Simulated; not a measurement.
Two states of FeSb

```xyz
4
Lattice="5.5567 2.7783 2.7783 2.7783 5.5567 2.7783 2.7783 2.7783 5.5567" Properties=species:S:1:pos:R:3 pbc="T T T"
Fe    0.0000    0.0000    0.0000
Fe    5.5567    5.5567    5.5567
Sb    2.7783    2.7783    2.7783
Sb    8.3350    8.3350    8.3350
```

Method: PBE, with U_eff = 4.61 eV on Fe d (all-electron-ortho-atomic projectors); PAW, plane waves to 420 eV, 5×5×5 Γ-centred mesh, fermi-dirac occupations (width 0.1 eV), atoms fixed.

State A: Fe1 up, Fe2 down (collinear spin). State B: Fe1 up, Fe2 up (collinear spin).

Task: Compare the two self-consistent states.

Result: State B is lower by 8.9 meV an atom at zero smearing; in free energy at this smearing B lies -8.1 meV an atom from A. So small a gap isn't resolved on this mesh where a state is a metal.

```csv
state,free energy (meV/atom),largest moment in a small sphere (μB),net moment (μB/cell),gap on mesh (eV),pressure (GPa),largest force (eV/Å)
A,8.1,3.13,0.00,metal,4.8,0.00
B,0.0,3.20,6.20,metal,3.5,0.26
```

Origin: a known structure type with other elements, at an estimated volume, so it need not be a known compound. Caveats: the state breaks the symmetry of the cell; the k mesh is coarse if the cell is a metal.

Run times: of two timed runs behind this (inputs of 4 atoms), the shorter needed 34 s of wall time and the longer 93 s, on one thread (processor not recorded). The program was a development build.
